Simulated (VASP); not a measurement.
# Al₂Au: relaxation of the cell

Al₂Au, Fm-3m (no. 225), 3 atoms in the cell. PBE; PAW potentials Au, Al (PBE set).

The cell is changed on purpose: volume scaled by 0.95.

What the run is for: cell; Relaxation passes: 3.

## Input

INCAR.step1:
```
GGA      = PE             # functional
ISMEAR   = 1              # smearing method
SIGMA    = 0.05           # smearing width, eV
LWAVE    = F              # write WAVECAR
LCHARG   = F              # write CHGCAR
NSW      = 80             # ionic steps
PREC     = Accurate       # precision mode
LASPH    = T              # aspherical terms in the spheres
LREAL    = F              # projectors in reciprocal space
ALGO     = Normal         # electronic algorithm
EDIFF    = 1E-7           # SCF threshold, eV
NELM     = 120            # most SCF steps
GGA_COMPAT= F            
IBRION   = 2              # ionic algorithm
ISIF     = 3              # what is computed and relaxed
EDIFFG   = -0.002         # ionic threshold
NELMIN   = 4            
ENCUT    = 620            # plane-wave cutoff, eV
KPAR     = 2            
POTIM    = 0.5            # step
```

INCAR.step4, as INCAR.step1 but for:
```
- NSW = 80
- IBRION = 2
- ISIF = 3
- EDIFFG = -0.002
- NELMIN = 4
- POTIM = 0.5
+ ISIF = 2
```

KPOINTS:
```
Automatic mesh
0
Gamma
  11 11 11
  0 0 0
```

POSCAR.step1:
```
Al2Au
1.0
    0.0000000000      2.9491427175      2.9491427175
    2.9491427175      0.0000000000      2.9491427175
    2.9491427175      2.9491427175      0.0000000000
Au Al
1 2
Direct
    0.0000000000      0.0000000000      0.0000000000
    0.7500000000      0.7500000000      0.7500000000
    0.2500000000      0.2500000000      0.2500000000
```

Commands (each step's output is kept before the next begins):
```
cat potpaw_PBE.64/Au/POTCAR potpaw_PBE.64/Al/POTCAR > POTCAR
cp INCAR.step1 INCAR
cp POSCAR.step1 POSCAR
mpirun -np 2 vasp_std > vasp.out
cp CONTCAR POSCAR
mpirun -np 2 vasp_std > vasp.out
cp CONTCAR POSCAR
mpirun -np 2 vasp_std > vasp.out
cp CONTCAR POSCAR
cp INCAR.step4 INCAR
mpirun -np 2 vasp_std > vasp.out
```

## Result

- Volume (A^3): 55.552
- Pressure left (GPa): 0.01
- Ionic steps: 21
- SCF steps in all: 146

Ionic steps, the passes one after another, each with its plane waves set up anew:

| Step | Energy (eV) | Volume (A^3/atom) | Pressure (GPa) | SCF steps |
|---|---|---|---|---|
| 1 | -11.89285 | 17.1000 | 10.14 | 14 |
| 2 | -11.92837 | 19.9193 | -6.29 | 12 |
| 3 | -12.01740 | 18.5324 | -0.09 | 10 |
| 4 | -12.01740 | 18.5030 | 0.08 | 7 |
| 5 | -12.01740 | 18.5032 | 0.08 | 4 |
| 6 | -12.01740 | 18.5038 | 0.08 | 4 |
| 7 | -12.01740 | 18.5038 | 0.08 | 4 |
| 8 | -12.01740 | 18.5038 | 0.08 | 4 |
| 9 | -12.01740 | 18.5038 | 0.08 | 4 |
| 10 | -12.01740 | 18.5039 | 0.08 | 4 |
| 12 | -12.01740 | 18.5041 | 0.08 | 4 |
| 13 | -12.01740 | 18.5044 | 0.07 | 4 |
| 14 | -12.01741 | 18.5050 | 0.07 | 4 |
| 15 | -12.01741 | 18.5062 | 0.07 | 4 |
| 16 | -12.01741 | 18.5087 | 0.05 | 5 |
| 17 | -12.01741 | 18.5136 | 0.02 | 5 |
| 18 | -12.01741 | 18.5234 | -0.04 | 5 |
| 19 | -12.01741 | 18.5172 | 0.00 | 5 |
| 20 | -12.01774 | 18.5172 | 0.01 | 13 |
| 21 | -12.01774 | 18.5172 | 0.01 | 13 |

The volume after each pass is 18.5172, 18.5172, 18.5172 A^3/atom.

VASP 6.6.1 took 118 s on 2 cores (AMD EPYC 9R45 (Zen 5)), a shared host.
